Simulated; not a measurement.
Free-standing sheet of SiO$_{2}$ (a trial structure of the 1T type), cell area 6.260 Å²:

```
Si O
1.0
     2.68853    0.00000    0.00000
    -1.34426    2.32833    0.00000
     0.00000    0.00000   32.00000
Si O
1 2
Direct
  0.00000 0.00000 0.50000
  0.33333 0.66667 0.52868
  0.66667 0.33333 0.47132
```

These are results of an electronic-structure code, DFT PBE+D3(BJ), scalar-relativistic, plane waves, PAW, not measurements. Cutoff 420 eV; k points 9×9×1 on the computed 3-atom cell (Γ-centred); Gaussian smearing, width 0.02 eV; no spin polarisation. The sheet is isolated along c (Coulomb cut-off).

In an external field along +c, atoms held, its energy changes by -1.885 meV a cell at +0.2 V/Å and by -1.885 meV at −0.2 V/Å.

**Question.** What dipole and polarisability along c does the sheet have?

**Answer.** ΔE = −pF − αF²/2. The odd part gives p = −[ΔE(+F) − ΔE(−F)]/(2F) = 0.0000 e·Å a cell (none within the accuracy). The even part gives α = −[ΔE(+F) + ΔE(−F)]/F² = 0.0943 e·Å²/V.

**Question.** What thickness does that polarisability stand for?

**Answer.** α/(ε0·A) = 0.0943 × 180.95/6.260 = 2.72 Å. For a slab of thickness t and dielectric constant ε this equals t(1 − 1/ε), so it is the thickness over which the sheet would screen the field wholly.

**Question.** Predict the energy change at +0.35 V/Å.

**Answer.** −p·0.35 − α·0.35²/2 = -5.77 meV; the calculation gives -5.77 meV, so the response is still linear.

Run times: 4 timed runs behind this (PBE+D3(BJ) single point; inputs of 3 atoms) took 4.4 to 31 s of wall time each, on one thread (processor not recorded). The program was a development build.
